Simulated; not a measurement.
# CdI2: a single-point run

Aim: a sound single-point run of CdI2. The structure is shown as the input types it. The cell is built on a prototype (CdCl2 type) and needn't be the phase found in nature.

Method: density functional or hybrid calculation with the settings of its input, plane waves (as first typed).

2 further runs of the same task are left out: 2 that didn't finish.

### 1 The structure to begin with

It takes space group R-3m (No. 166, trigonal). The conventional cell has a = 4.251 Å, b = 4.251 Å, c = 20.679 Å, α = 90.00°, β = 90.00°, γ = 120.00°. Around Cd (site symmetry -3m) lie 6 I at 2.99 Å. I (site symmetry 3m) has 3 Cd at 2.99 Å as nearest neighbours.

Coordinates:

```
CELL_PARAMETERS angstrom
2.12527 1.22703 6.89297
-2.12527 1.22703 6.89297
0.00000 -2.45405 6.89297
ATOMIC_POSITIONS crystal
Cd 0.00000 0.00000 0.00000
I 0.25034 0.25034 0.25034
I 0.74966 0.74966 0.74966
```

### 2 The calculation

Input file input.yaml:

```yaml
crystal:
  lattice:
    - [2.1252724251, 1.2270266067, 6.89296625]
    - [-2.1252724251, 1.2270266067, 6.89296625]
    - [0.0, -2.4540532135, 6.89296625]
  atoms:
    - { symbol: Cd, position: [0.0, 0.0, 0.0] }
    - { symbol: I, position: [0.2503362988, 0.2503362988, 0.2503362988] }
    - { symbol: I, position: [0.7496637012, 0.7496637012, 0.7496637012] }
kpoints:
  mp_grid: { grid: [2, 4, 6] }
hamiltonian:
  xc: pbe
scf:
  occupations: { method: fixed }
  n_extra_bands: 4
output:
  forces: true
  stress: true
  eigenvalues: true
```

Started as:

```
dft run input.yaml --threads 4 --pin off --max-ram 3686MiB --backend cpu --events-out ev --progress --plain --runs-dir out
```

Q: Will this input give a usable result? If not, why, and what should change?

The run converged and reported no error, with warnings (symmetry narrowed by mesh). Its log warns: «crystal.symmetry: narrowed to the stabiliser of the k-point mesh — unitary ops 12 → 2; excluded 10 operations that carry a point of the 2×4×6 mesh (shift [0, 0 ...»

In the input, kpoints.mp_grid.grid is [2, 4, 6]. The mesh doesn't respect the lattice's symmetry: fewer operations survive, and spurious anisotropy appears.

The test: set kpoints.mp_grid.grid to [6, 6, 6].

Of two timed runs behind this (inputs of 3 atoms), the shorter needed 2.9 s of wall time and the longer 4.5 s, on 4 threads of Arm Neoverse N1. Of these: PBE single point, 4.5 s. The hosts were shared with other jobs. The program was a development build.
